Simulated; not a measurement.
CsI (rocksalt), relaxed with r2SCAN in a plane-wave code. The symmetry is Fm-3m (No. 225, cubic); a = 7.786 Å in the conventional setting, 59.01 Å³ an atom. Cs has 6 I at 3.89 Å; I has 6 Cs at 3.89 Å.

The axes x, y and z are those of this cell:
```yaml
crystal:
  lattice:
    - [0.00000, 3.89321, 3.89321]
    - [3.89321, 0.00000, 3.89321]
    - [3.89321, 3.89321, 0.00000]
  atoms:
    - { symbol: Cs, position: [0.00000, 0.00000, 0.00000] }
    - { symbol: I, position: [0.50000, 0.50000, 0.50000] }
```

Unstrained: With PBE the gap is 3.925 eV and direct, at Γ. With r2SCAN the gap is 4.477 eV and direct, at Γ. With HSE06 the gap is 4.886 eV and direct, at Γ. Meshes: PBE 6×6×6, r2SCAN 6×6×6, HSE06 4×4×4. Strains are changes of length per length. After each strain the atoms were relaxed again with r2SCAN within the symmetry that the strain leaves, so tilts or polar shifts that break it weren't tested; points keep the names that they have in the unstrained zone. All values are calculated for a non-magnetic cell, which may be hypothetical.

(1) One strain changed the r2SCAN stress by xx -0.06, yy -0.06, zz -0.50 GPa (compression positive) and the gap by -0.063 eV (PBE), -0.065 eV (r2SCAN), -0.067 eV (HSE06). Which kind of strain was it, and roughly how large?

(2) Estimate what uniaxial -1.33 % along [111], other directions held does to the gap.

(3) Estimate what isotropic -2.29 % on every length does to the gap.

Answers

(1) Uniaxial +2.54 % along z, other directions held. The pattern of the stress gives the kind; the size needs the stiffness, so it is an estimate.

(2) PBE: the gap goes from 3.925 to 3.942 eV (+0.017 eV); with r2SCAN the top three valence levels at Γ, degenerate before, become 1+2 from the top over 16 meV. r2SCAN: the gap goes from 4.477 to 4.495 eV (+0.018 eV). HSE06: the gap goes from 4.886 to 4.905 eV (+0.019 eV). The r2SCAN energy rises by 0.4 meV an atom.

(3) PBE: the gap goes from 3.925 to 4.076 eV (+0.151 eV). r2SCAN: the gap goes from 4.477 to 4.635 eV (+0.158 eV). HSE06: the gap goes from 4.886 to 5.049 eV (+0.163 eV). The r2SCAN energy rises by 9.3 meV an atom.

Spin-orbit coupling is left out, which matters wherever the heavy atoms make up the band edges.

The meshes of the hybrids are coarse, so their gaps aren't converged to the digits shown.

The splittings at Γ are without spin-orbit coupling, which regroups them where it is of like size or larger.

Time and hardware: 15 timed runs behind this (inputs of 2 atoms) took 1.1 to 52 s of wall time each (median 4 s), on 2 to 4 threads (processor not recorded). Of these: PBE single point (3 runs), 1.1 to 1.8 s each on 4 threads; PBE band structure, 2.4 s on 2 threads; PBE relaxation, 3 s on 2 threads; r2SCAN single point (4 runs), 2.4 to 4.4 s each on 2 to 4 threads; r2SCAN relaxation, 11 s on 2 threads; HSE06 single point (4 runs), 34 to 52 s each on 2 to 4 threads. This isn't a like-for-like benchmark. The program was a development build.
